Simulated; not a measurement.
## Structure relaxation of CaGe₂Pd₂

Method: DFT PBE, scalar-relativistic, plane waves, PAW.

The start puts CaGe₂Pd₂ on the sites of a reported Y2AlSi2 cell (Immm, No. 71), with Ca in place of Al, Ge in place of Y, Pd in place of Si, at a guessed volume.

Input of the last, converged step (default PAW datasets):

```yaml
crystal:
  lattice:
    - [-2.4536938803, 2.9786566241, 3.2046541193]
    - [2.4536938803, -2.9786566241, 3.2046541193]
    - [2.4536938803, 2.9786566241, -3.2046541193]
  atoms:
    - { symbol: Ca, position: [0.0, 0.0, 0.0] }
    - { symbol: Ge, position: [0.3105132711, 0.8105132711, 0.5] }
    - { symbol: Ge, position: [0.6894867289, 0.1894867289, 0.5] }
    - { symbol: Pd, position: [0.7284696713, 0.5, 0.2284696713] }
    - { symbol: Pd, position: [0.2715303287, 0.5, 0.7715303287] }
basis:
  ecutwfc: 420
kpoints:
  mp_grid: { grid: [10, 10, 10] }
hamiltonian:
  xc: pbe
scf:
  occupations: { method: gaussian, width: 0.1 }
output:
  forces: true
  stress: true
  eigenvalues: true
relax:
  adjacent_minimum: "off"
  f_tol: 0.01
  max_steps: 80
  cell: { stress_tol: 0.05 }
```

Launched as:

```bash
dft run input.yaml --threads 1 --pin off --max-ram 2560MiB --backend cpu --events-out ev --progress --plain --runs-dir out
```

It took 4.4 min on 1 thread of Arm Neoverse V1, on a shared host, peak memory 0.75 GiB.

The program printed at the end:

```
SCF converged after 10 iterations
Free energy (F): -24354.998393 eV
Harris-Foulkes:  -24354.998393 eV  (|F-HF|=0.00e0)
Internal energy: -24354.990951 eV  (E = F + TS)
E sigma→0 (E₀):  -24354.994672 eV
Entropy (-TS):   -0.007442 eV (-1.488 meV/atom)
Fermi energy:    13.194361 eV
--- Per-component energies (eV) ---
  E_band       = -781.294680
  E_kinetic    = 1531.807360
  E_local      = -9643.069331  (includes V_loc(G=0)·N_el)
  E_nonlocal   = 1333.482067
  E_hartree    = 4034.908097
  E_xc         = -626.871167
  E_vxc        = -725.120243  (∫ρ·V_xc dr)
  E_paw        = -12398.232014  (= ΣΔE_a)
  E_vpaw       = -1348.211803  (= ΣTr[D̂ρ^β])
  E_aug_tail   = 0.001076  (compensation charges beyond the density's cutoff)
  E_ewald      = -8587.017039
  E_smearing   = -0.007442  (= −TS)
  E_closure    = 0.000000  (closes the sum)
  Σ components = -24354.998393   (vs F -24354.998393, Δ=0.00e0)
--- Forces (eV/Å), atoms counted from 1 ---
  atom   1  Ca     0.00000000     0.00000000     0.00000000
  atom   2  Ge     0.00000000     0.00000000    -0.00122976
  atom   3  Ge     0.00000000     0.00000000     0.00122976
  atom   4  Pd     0.00000000    -0.00014322     0.00000000
  atom   5  Pd     0.00000000     0.00014322     0.00000000
  max |Σ_I F_I| component: 2.17e-19 eV/Å
--- Stress (GPa, compression-positive) ---
        0.008168       0.000000       0.000000
        0.000000       0.000551       0.000000
        0.000000       0.000000       0.003891
  P = ⅓ Tr σ = 0.0042 GPa (0.042 kbar)
--- Relaxed structure (5 steps of the walk, 4 accepted, 1 SCFs on fresh bases) ---
  F+E_penalty+E_count = -24354.99839306 eV   max|allowed force component| = 1.230e-3 eV/Å   (the final SCF, on the basis selected at the relaxed cell)
  cell:  # Å, volume = 93.8110 Å³
    - [-2.466666, 2.961444, 3.210554]
    - [2.466666, -2.961444, 3.210554]
    - [2.466666, 2.961444, -3.210554]
  atoms:
    - { symbol: Ca, position: [0.000000, 0.000000, 0.000000] }
    - { symbol: Ge, position: [0.310747, 0.810747, 0.500000] }
    - { symbol: Ge, position: [0.689253, 0.189253, 0.5] }
    - { symbol: Pd, position: [0.730005, 0.500000, 0.230005] }
    - { symbol: Pd, position: [0.269995, 0.5, 0.769995] }
```

Total energies depend on the potentials used, so only differences within one code and one set of settings carry meaning.

The result has space group Immm (No. 71). Ca is coordinated by 4 Pd at 2.94 Å, 8 Ge at 3.17–3.20 Å and 4 Pd at 3.49 Å; Ge has 1 Ge at 2.43 Å, 2 Pd at 2.56 Å, 4 Pd at 3.07 Å and 4 Ca at 3.17–3.20 Å; around Pd lie 2 Ge at 2.56 Å, 1 Pd at 2.72 Å, 2 Ca at 2.94 Å, 4 Ge at 3.07 Å and 1 Pd at 3.20 Å (next Ca at 3.49 Å).

Against the elements it lies at -0.49 eV/atom. Energies over the elements count from the elements' standard structures at the same level, with no empirical corrections.

For metals, differences of a few meV/atom aren't resolved.

Symmetry constrained the relaxation, so the result can be a saddle point.